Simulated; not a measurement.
## Which arrangement of a defect in monoclinic HfO2 is lowest?

Calculated with an electronic-structure code (density functional theory, PAW, plane waves); no spin–orbit coupling unless a column names it. Supercell Hf32O65, charge −1, a = 10.192 Å, b = 10.353 Å, c = 10.541 Å, α = 90.00°, β = 99.61°, γ = 90.00°, the single k point (¼, ¼, ¼) without its symmetry partners. All starts hold the same atoms, so total energies compare directly. Each was relaxed with PBEsol in a fixed cell; other functionals are single points on PBEsol atoms.

Starts (places in fractions of the cell):
- start 1: O started in the widest void at (0.556, 0.282, 0.501)
- start 2: O started at a second open point at (0.560, 0.270, 0.513)
- start 3: an added O started as a split pair with an O atom at (0.464, 0.419, 0.580)

Task: Which start is likely to end lowest, and by about how much?

Result: PBEsol: start 1, start 2 (one structure), by 0.05 eV over the next; HSE06: start 1, start 2 (one structure), by 0.04 eV over the next.

```csv
start,PBEsol energy above the lowest (eV),HSE06 energy above the lowest (eV),"moment (μB; PBEsol, HSE06)",nearest atoms at the end (Å)
start 1,0.00,0.00,1.0; 1.0,"O 2.03, Hf 2.14, Hf 2.18, Hf 2.43"
start 2,0.00,0.00,1.0; 1.0,"O 2.03, Hf 2.13, Hf 2.17, Hf 2.43"
start 3,0.05,0.04,1.0; 1.0,"O 2.08, Hf 2.08, Hf 2.14, Hf 2.20"
```

The functionals agree on the lowest. The two lowest structures lie within 0.04 eV by HSE06, inside the errors of such a cell. In start 3 an atom moved over 1.2 Å, so the end is another structure than the start's name says.

Nearest atoms count from the first placed atom, else from the first vacant site. Each end is a point of small forces, not tested as a minimum, and a lower structure may exist that no start reached.

Wall times with 97 atoms in the input: PBEsol relaxation (3 runs), 19 to 55 s each; HSE06 single point (3 runs), 1.8 to 2.8 min each. They ran on one NVIDIA GB200 or GB300 or H100 GPU, with 8 to 11 threads of AMD EPYC 7R13 or Arm Neoverse V2. Launch command of the longest: `dft run in.yaml --threads 8 --pin off --max-ram 118750MiB --runs-dir r --events-out ev --progress --plain --backend cuda --devices 0,`. Each time covers all that its run computed. The hosts were shared, so the times are rough. The program was a development build.
